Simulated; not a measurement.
Property card of a RhO2 sheet

It was reached by relaxing an invented guess, and it needn't be the stable form of this composition.

Method: DFT PBE, scalar-relativistic, plane waves, PAW. Settings: cutoff 420 eV, Γ-centred mesh 18×18×1 on the computed 3-atom cell, Gaussian smearing of 0.10 eV; no spin polarisation.

Only a and b repeat, and vacuum parts the sheet from its images along c.

```xyz
3
Lattice="3.0724 0.0000 0.0000 -1.5362 2.6608 0.0000 0.0000 0.0000 31.8401" Properties=species:S:1:pos:R:3 pbc="T T F"
Rh    0.0000    0.0000    9.5000
O     0.0000    0.0000    7.8014
O     0.0000    0.0000   11.1986
```

Energies over the elements count from the elements' standard structures at the same level (O₂ as a molecule), with no fitted energy shifts.

- Layer group: p6/mmm (No. 80)
- In-plane cell: a = 3.072 Å, b = 3.072 Å, γ = 120.0°
- Area per atom: 2.72 Å²
- Thickness between the outermost nuclei: 3.40 Å
- Formation energy: +0.13 eV/atom
- Band gap over mesh and path: none (metal or semimetal)
- Density of states at the Fermi level: 2.6 states/eV per cell
- Löwdin character within 0.5 eV of the Fermi level: O 2p 54 %, Rh 4d 40 %
- Bader charges (e): Rh1 1.01, O2 -0.51, O3 -0.51

Levels along Γ–M–K–Γ, in eV from the Fermi level, sorted by energy at each point. Points in fractions of the primitive reciprocal vectors: Γ (0.000 0.000 0.000), M (0.500 0.000 0.000), K (0.333 0.333 0.000).
```
point  k (1/Å, with 2π)  band 12  band 13  band 14  band 15  band 16  band 17  band 18
    Γ             0.000    -2.86    -2.65    -2.02    -2.02     0.88     0.88     6.52
    -             0.169    -2.79    -2.63    -2.06    -2.04     0.83     0.87     6.63
    -             0.337    -2.62    -2.58    -2.06    -2.06     0.70     0.84     6.87
    -             0.506    -2.51    -2.40    -2.05    -1.79     0.53     0.81     7.14
    -             0.675    -2.43    -2.32    -1.84    -1.06     0.34     0.77     7.05
    -             0.843    -2.35    -2.35    -1.54     0.01     0.17     0.73     6.22
    -             1.012    -2.38    -2.29    -1.30     0.05     0.71     1.27     4.93
    M             1.181    -2.39    -2.27    -1.21     0.01     0.70     2.13     4.03
    -             1.278    -2.41    -2.27    -1.26     0.02     0.69     2.13     4.12
    -             1.375    -2.44    -2.26    -1.38     0.04     0.65     2.13     4.37
    -             1.473    -2.49    -2.25    -1.56     0.07     0.59     2.12     4.77
    -             1.570    -2.50    -2.24    -1.76     0.11     0.52     2.13     5.27
    -             1.668    -2.47    -2.23    -1.95     0.16     0.43     2.14     5.86
    -             1.765    -2.38    -2.23    -2.13     0.22     0.35     2.17     6.52
    K             1.862    -2.26    -2.26    -2.22     0.28     0.28     2.18     7.22
    -             2.057    -2.40    -2.24    -2.10     0.19     0.42     1.96     6.20
    -             2.252    -2.38    -2.29    -2.14     0.19     0.55     1.05     6.29
    -             2.447    -2.37    -2.31    -2.28    -0.21     0.29     0.67     6.92
    -             2.642    -2.49    -2.47    -2.18    -1.32     0.46     0.76     7.21
    -             2.836    -2.60    -2.56    -2.09    -1.97     0.66     0.83     6.96
    -             3.031    -2.77    -2.63    -2.06    -2.04     0.82     0.86     6.66
    Γ             3.226    -2.86    -2.65    -2.02    -2.02     0.88     0.88     6.52
```

The last run used an 18×18×1 mesh for its 3-atom cell and Gaussian smearing of 0.10 eV. An odd number of electrons in the primitive cell allows no gap without spin; a larger cell or a magnetic state could open one.

One of the runs behind this, the PBE single point (3 atoms in its input), took 57 s (wall time) on one thread of Arm Neoverse V1, with a peak memory of 0.54 GiB. Command: `dft run input.yaml --threads 1 --pin off --max-ram 2048MiB --backend cpu --events-out ev --progress --plain --runs-dir out`. The host was shared, so the time is rough. The program was a development build.
